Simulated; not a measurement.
## Ag, simple cubic: geometry optimisation

Theory: DFT, RPBE, plane waves (420 eV) with PAW, scalar-relativistic. The PAW files were generated under PBE, with cores re-solved for the functional.

k-point mesh 12×12×12, Fermi-Dirac smearing 0.1 eV, no spin polarisation. Cell and atoms relax.

Starting structure:

```
CELL_PARAMETERS angstrom
2.64104 0.00000 0.00000
0.00000 2.64104 0.00000
0.00000 0.00000 2.64104
ATOMIC_POSITIONS crystal
Ag 0.00000 0.00000 0.00000
```

Q: What cell does the relaxation end in?

A: Pm-3m with a = 2.800 Å; 21.96 Å³ per atom against 18.42 at the start (19.2 %).

Q: How much energy does the relaxation gain?

A: 138.7 meV per atom.

Path of the relaxation (the plane waves are chosen anew near the end, which can shift the energy a little):

| step | E − E(final) (meV/atom) | V (Å³/atom) | P (GPa) | max force (eV/Å) |
| --- | --- | --- | --- | --- |
| 0 | 138.70 | 18.421 | 15.35 | 0.000 |
| 1 | 4.82 | 21.249 | 1.92 | 0.000 |
| 2 | 1.34 | 21.725 | 0.59 | 0.000 |
| 3 | 1.01 | 21.959 | 0.00 | 0.000 |
| 4 | 0.00 | 21.959 | 0.00 | 0.000 |

Run time: the RPBE relaxation behind this took 4.1 s of wall time on 2 threads of Arm Neoverse V1. The host was shared, and the program was a development build.
